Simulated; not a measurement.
**HfPt in the CsCl-type structure**

Method: PBE, scalar-relativistic; no spin polarisation; PAW, 420 eV, Γ-centred 10×10×10 mesh, 0.05 eV Gaussian smearing. The datasets are the program's generated set soft_2.

```
Hf Pt
1.0
     3.33313    0.00000    0.00000
     0.00000    3.33313    0.00000
     0.00000    0.00000    3.33313
Hf Pt
1 1
Direct
  0.00000 0.00000 0.00000
  0.50000 0.50000 0.50000
```

The start was a prototype's sites filled with these elements; the Crystallography Open Database holds the compound in this structure.

The cell has space group Pm-3m (read at 0.01 Å). In it the stress is 0.06, 0.06, 0.06, 0.00, 0.00, 0.00 GPa and the largest force component 0.000 eV/Å. Each change below starts from this cell, without further relaxation. Stress is in GPa, positive in compression, in the order xx, yy, zz, yz, xz, xy; energies are counted from the cell above and are free energies with the smearing's entropy, which match forces and stress in a metal.

Q: What happens when atom 2 (Pt) is moved by 0.20 Å along x?

A: The energy changes by 66.4 meV per cell, and the force on it along the shift is -0.665 eV/Å (−F/u = 3.32 eV/Å²). Stress: 1.38, 2.62, 2.62, 0.00, 0.00, 0.00.
| atom | Fx (eV/Å) | Fy | Fz |
| --- | --- | --- | --- |
| Hf1 | 0.664 | 0.000 | 0.000 |
| Pt2 | -0.665 | 0.000 | 0.000 |
In a harmonic crystal the energy would rise by −½F·u = ½ × 3.32 × 0.20² eV = 66.5 meV, which matches.

Q: What happens when atom 1 (Hf) is moved by 0.05 Å along z?

A: The energy changes by 4.1 meV per cell, and the force on it along the shift is -0.166 eV/Å (−F/u = 3.32 eV/Å²). Stress: 0.22, 0.22, 0.16, 0.00, 0.00, 0.00.
```
atom  Fx (eV/Å)     Fy      Fz
 Hf1      0.000  0.000  -0.166
 Pt2      0.000  0.000   0.166
```
In a harmonic crystal the energy would rise by −½F·u = ½ × 3.32 × 0.05² eV = 4.2 meV, which matches.

Q: What stress follows from an engineering strain of 3 % in xz, atoms carried along?

A: 0.24, 0.02, 0.24, 0.00, -1.52, 0.00 GPa; the energy changes by 5.3 meV per cell.
The change of the stress over the strain gives a clamped-atom stiffness of about 51 GPa for this component.
In a harmonic crystal the energy would rise by V(½Cε² − σ₀ε), with σ₀ the stress of the unstrained cell, = 5.3 meV, which matches.

Q: A single strain component, atoms carried along, gave the stress 0.12, 0.07, 0.12, 0.00, 1.02, 0.00. Which component, and about how large?

A: An engineering strain of -2 % in xz; the energy changes by 2.3 meV per cell.

Q: All atoms and the cell are disturbed at random:
```
CELL_PARAMETERS angstrom
3.33866 0.02327 -0.03010
0.02327 3.35908 0.04280
-0.03010 0.04280 3.34642
ATOMIC_POSITIONS crystal
Hf 0.00803 0.01043 0.00112
Pt 0.49197 0.48957 0.49888
```
Give the energy change, the stress and the forces.

A: 21.3 meV per cell; stress -1.68, -1.88, -1.56, -1.20, 0.98, -0.60 GPa.
| atom | Fx (eV/Å) | Fy | Fz |
| --- | --- | --- | --- |
| Hf1 | -0.144 | -0.197 | -0.013 |
| Pt2 | 0.144 | 0.197 | 0.013 |

Q: All atoms and the cell are disturbed at random:
```
CELL_PARAMETERS angstrom
3.35461 -0.00898 -0.01577
-0.00898 3.37462 0.00196
-0.01577 0.00196 3.33341
ATOMIC_POSITIONS crystal
Hf 0.98364 0.99570 0.98461
Pt 0.51636 0.50430 0.51539
```
Give the energy change, the stress and the forces.

A: 43.7 meV per cell; stress -1.98, -2.17, -1.66, 0.16, 1.10, 0.39 GPa.
```
atom  Fx (eV/Å)      Fy      Fz
 Hf1      0.346   0.097   0.319
 Pt2     -0.346  -0.097  -0.319
```

Spin–orbit coupling, which matters for such heavy elements, is left out. The relaxed cell is 10 % larger in volume than the cell of this structure in the Crystallography Open Database (16.85 Å³/atom, 1964).

Cost: 7 timed runs behind this (PBE single point; inputs of 2 atoms) took 3.5 to 17 s of wall time each (median 6.1 s), on 2 threads of Arm Neoverse V2. Launch command: `dft run input.yaml --threads 2 --pin off --max-ram 2662MiB --backend cpu --events-out ev --progress --plain --runs-dir out`. The hosts were shared with other jobs. The program was a development build.
